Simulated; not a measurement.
Input

```yaml
crystal:
  lattice:
    - [-1.7560802816, 1.4440811844, 1.2875108608]
    - [1.4440811844, -1.7560802816, 1.2875108608]
    - [3.2613952038, 3.2613952038, -1.8589377788]
  atoms:
    - { symbol: Co, position: [0.9584415308, 0.0415584692, 0.0], spin: 1.724 }
    - { symbol: Co, position: [0.7915584692, 0.2084415308, 0.5], spin: 1.724 }
hamiltonian:
  xc: rpbe
  pseudopotentials:
    kind: paw
    paw:
      Co: "pseudopotentials/Co.paw"
basis:
  ecutwfc: 420
  fft_grid_basis: typed
kpoints:
  mp_grid: { grid: [18, 18, 9], shift: [0, 0, 0] }
magnetization:
  spin_polarized: true
scf:
  occupations: { method: fermi_dirac, width: 0.05 }
  lower_state_search: "off"
output:
  stress: true
```

Output

```
Engine: dft, aarch64-unknown-linux-gnu
Pseudopotentials: kind: paw
Pseudopotential: Co, paw, valence charge 17, recommended cutoff 420 eV (normal) 
Functional definition: RPBE
  parameter kappa = 0.804
  parameter beta = 0.06672455060314922
  exchange = rpbe_x(kappa = kappa, mu = beta*pi^2/3)
  correlation = pbe_c(beta = beta)
Crystal: 2 atoms, lattice volume = 25.019 Å³
Basis set: ecut = 420 eV, 525 PW (Γ)
Bands: 23, of which v1, the nominal top of the filled ones, is band 17 counted from 1 (16 counted from 0)
Symmetry: 4 space group operations
Space group: C2/c (ITA 15), of the structure as read, at distance tolerance 2.9e-5 Å
Magnetic group: BNS 15.85 (UNI 92), of the structure as read, at distance tolerance 2.9e-5 Å
k-points: 775 of 2916
Non-local potential: Co, projectors of the file, l = 0: 3, l = 1: 2, l = 2: 3, l = 3: 1
PAW form: soft (Blöchl's): semilocal exchange-correlation on the pseudo side does not see the compensation charge
PAW frozen core: Co, regenerated for the run's functional, and the local potential with it (the file was generated under x = pbe(κ = 0.804, μ = 0.2195149727645171), c = pbe(β = 0.06672455060314922))
PAW one-centre angular grid: Co, 590 points (default); XC on 64 Gauss nodes
Initial density: superposition of atomic densities (chi_scale 0.1, normalization cell)
Starting moments: Σ|m| = 3.448 μB on 2 of 2 sites
Initial wavefunctions: pseudopotential atomic-orbital guess
Functional: x = rpbe, c = pbe(β = 0.06672455060314922)
iter 1 solved again at ethr=5.19e-5 eV; its pass at ethr=3.10e-3 eV (dr2=1.76e-2 eV) is discarded
SCF iter   1: F=—  HF=-10261.708643 eV  |F-HF|=—  |Δ(HF+E_count)|=         —  Δρ=4.37e-2 (↑3.20e-2 ↓4.37e-2)  dr2=1.77e-2  dr2_m=3.24e-1  M=3.327 μB ∫|m|=3.418 μB  β_m=1.00  ethr=5.19e-5  ⟨swp⟩=1.0  Hψ=182456  notcnv=0
SCF iter   2: F=—  HF=-10261.739983 eV  |F-HF|=—  |Δ(HF+E_count)|=   3.13e-2  Δρ=1.71e-2 (↑7.57e-3 ↓1.71e-2)  dr2=1.59e-2  dr2_m=3.05e-2  M=3.316 μB ∫|m|=3.602 μB  β_m=1.00  ethr=5.19e-5  ⟨swp⟩=3.0  Hψ=76177  notcnv=0
SCF iter   3: F=—  HF=-10261.787465 eV  |F-HF|=—  |Δ(HF+E_count)|=   4.75e-2  Δρ=7.88e-3 (↑7.88e-3 ↓2.85e-3)  dr2=5.95e-3  dr2_m=5.78e-3  M=3.330 μB ∫|m|=3.684 μB  β_m=1.00  ethr=4.67e-5  ⟨swp⟩=2.0  Hψ=65559  notcnv=0  defer=56
SCF iter   4: F=—  HF=-10261.842613 eV  |F-HF|=—  |Δ(HF+E_count)|=   5.51e-2  Δρ=7.12e-3 (↑7.12e-3 ↓1.28e-3)  dr2=4.99e-3  dr2_m=3.41e-3  M=3.358 μB ∫|m|=3.740 μB  β_m=1.00  ethr=1.75e-5  ⟨swp⟩=2.0  Hψ=69625  notcnv=0  defer=56
SCF iter   5: F=—  HF=-10261.875390 eV  |F-HF|=—  |Δ(HF+E_count)|=   3.28e-2  Δρ=3.21e-3 (↑3.21e-3 ↓2.99e-3)  dr2=7.28e-5  dr2_m=2.16e-3  M=3.387 μB ∫|m|=3.784 μB  β_m=1.00  ethr=1.47e-5  ⟨swp⟩=2.0  Hψ=47302  notcnv=0  defer=60
SCF iter   6: F=—  HF=-10261.895381 eV  |F-HF|=—  |Δ(HF+E_count)|=   2.00e-2  Δρ=2.69e-3 (↑1.42e-3 ↓2.69e-3)  dr2=2.68e-4  dr2_m=9.65e-4  M=3.408 μB ∫|m|=3.814 μB  β_m=1.00  ethr=2.14e-7  ⟨swp⟩=2.0  Hψ=62784  notcnv=0  defer=60
SCF iter   7: F=—  HF=-10261.908386 eV  |F-HF|=—  |Δ(HF+E_count)|=   1.30e-2  Δρ=2.02e-3 (↑1.08e-3 ↓2.02e-3)  dr2=1.51e-4  dr2_m=5.44e-4  M=3.424 μB ∫|m|=3.837 μB  β_m=1.00  ethr=2.14e-7  ⟨swp⟩=2.0  Hψ=62206  notcnv=0  defer=60
SCF iter   8: F=—  HF=-10261.916328 eV  |F-HF|=—  |Δ(HF+E_count)|=   7.94e-3  Δρ=1.23e-3 (↑1.11e-3 ↓1.23e-3)  dr2=2.08e-6  dr2_m=3.13e-4  M=3.435 μB ∫|m|=3.854 μB  β_m=0.30  ethr=2.14e-7  ⟨swp⟩=2.0  Hψ=62058  notcnv=0  defer=60
Mixer restart at iter 8: flushing history
spin-set hold released at iteration 8 (site moments contracting): the magnetisation degrees of freedom join the quasi-Newton model from the next iteration; the mixer history was flushed
SCF iter   9: F=—  HF=-10261.921930 eV  |F-HF|=—  |Δ(HF+E_count)|=   5.60e-3  Δρ=1.80e-3 (↑1.56e-3 ↓1.80e-3)  dr2=9.07e-6  dr2_m=6.44e-4  M=3.444 μB ∫|m|=3.867 μB  β_m=0.59  ethr=6.11e-9  ⟨swp⟩=3.0  Hψ=82497  notcnv=0  defer=60
SCF iter  10: F=—  HF=-10261.928356 eV  |F-HF|=—  |Δ(HF+E_count)|=   6.43e-3  Δρ=2.01e-3 (↑2.01e-3 ↓8.06e-4)  dr2=1.99e-4  dr2_m=4.50e-4  M=3.471 μB ∫|m|=3.908 μB  β_m=0.79  ethr=6.11e-9  ⟨swp⟩=3.1  Hψ=89634  notcnv=0  defer=60
SCF iter  11: F=—  HF=-10261.929201 eV  |F-HF|=—  |Δ(HF+E_count)|=   8.45e-4  Δρ=3.37e-3 (↑2.03e-3 ↓3.37e-3)  dr2=4.00e-3  dr2_m=1.13e-4  M=3.482 μB ∫|m|=3.923 μB  β_m=0.53  ethr=6.11e-9  ⟨swp⟩=3.7  Hψ=100195  notcnv=0  defer=71  recentre
SCF iter  12: F=—  HF=-10261.928400 eV  |F-HF|=—  |Δ(HF+E_count)|=   8.01e-4  Δρ=9.56e-5 (↑9.56e-5 ↓7.92e-5)  dr2=1.66e-7  dr2_m=1.71e-6  M=3.478 μB ∫|m|=3.920 μB  β_m=0.76  ethr=6.11e-9  ⟨swp⟩=3.4  Hψ=98003  notcnv=0  defer=71
iter 13 did not close the SCF: its close was put off for a magnetic moment that had not settled (scf_convergence_deferred on its scf_iter line)
SCF iter  13: F=-10261.928401 eV  HF=-10261.928401 eV  |F-HF|=9.44e-8  |Δ(HF+E_count)|=   9.76e-7  Δρ=2.01e-5 (↑2.01e-5 ↓2.01e-5)  dr2=1.36e-8  dr2_m=8.74e-8  M=3.478 μB ∫|m|=3.920 μB  β_m=0.88  ethr=2.94e-10  ⟨swp⟩=4.1  Hψ=111287  notcnv=0
SCF iter  14: F=-10261.928401 eV  HF=-10261.928401 eV  |F-HF|=2.08e-9  |Δ(HF+E_count)|=   1.27e-7  Δρ=3.34e-6 (↑2.15e-6 ↓3.34e-6)  dr2=1.82e-10  dr2_m=1.64e-9  M=3.478 μB ∫|m|=3.920 μB  ethr=4.01e-11  ⟨swp⟩=2.0  Hψ=112881  notcnv=0
SCF 1 converged in 14 iterations: F = -10261.928401 eV  dr2 = 1.82e-10
SCF converged after 14 iterations
Magnetization: 3.4776 μB (18.7388 up, 15.2612 down)
Absolute magnetization: 3.9211 μB (∫|ρ↑−ρ↓|, with the PAW one-centre terms)
Spin contamination: 0.0863 ħ² per cell (⟨S²⟩ above its minimum at these occupations)
Per-site moments (μB) at R_I (Å): [(1.8376261455403768, 1.0717456609819365), (1.8376261455403757, 1.0717456609819365)]
Free energy (F): -10261.928401 eV
Harris-Foulkes:  -10261.928401 eV  (|F-HF|=2.08e-9)
Internal energy: -10261.910676 eV  (E = F + TS)
E sigma→0 (E₀):  -10261.919538 eV
Entropy (-TS):   -0.017725 eV (-8.863 meV/atom)
Fermi energy:    15.885825 eV
--- Per-component energies (eV) ---
  E_band       = -580.874015
  E_kinetic    = 898.847783
  E_local      = -6066.435844  (includes V_loc(G=0)·N_el)
  E_nonlocal   = 908.954730
  E_hartree    = 2529.981143
  E_xc         = -315.364216
  E_vxc        = -406.008788  (∫ρ·V_xc dr)
  E_paw        = -3040.334781  (= ΣΔE_a)
  E_vpaw       = -976.195350  (= ΣTr[D̂ρ^β])
  E_aug_tail   = 0.000163  (compensation charges beyond the density's cutoff)
  E_ewald      = -5177.467014
  E_core_change = -0.092639  (= ΣΔE_core)
  E_smearing   = -0.017725  (= −TS)
  E_closure    = 0.000000  (closes the sum)
  Σ components = -10261.928401   (vs F -10261.928401, Δ=0.00e0)
--- Stress (GPa, compression-positive) ---
      -16.475942       0.047944      -0.004743
        0.047944     -16.475942      -0.004743
       -0.004743      -0.004743     -16.493418
  P = ⅓ Tr σ = -16.4818 GPa (-164.818 kbar)
```

Cost: the RPBE equation of state behind this (2 atoms in its input) took 47 s of wall time on 2 threads (processor not recorded). The program was a development build.
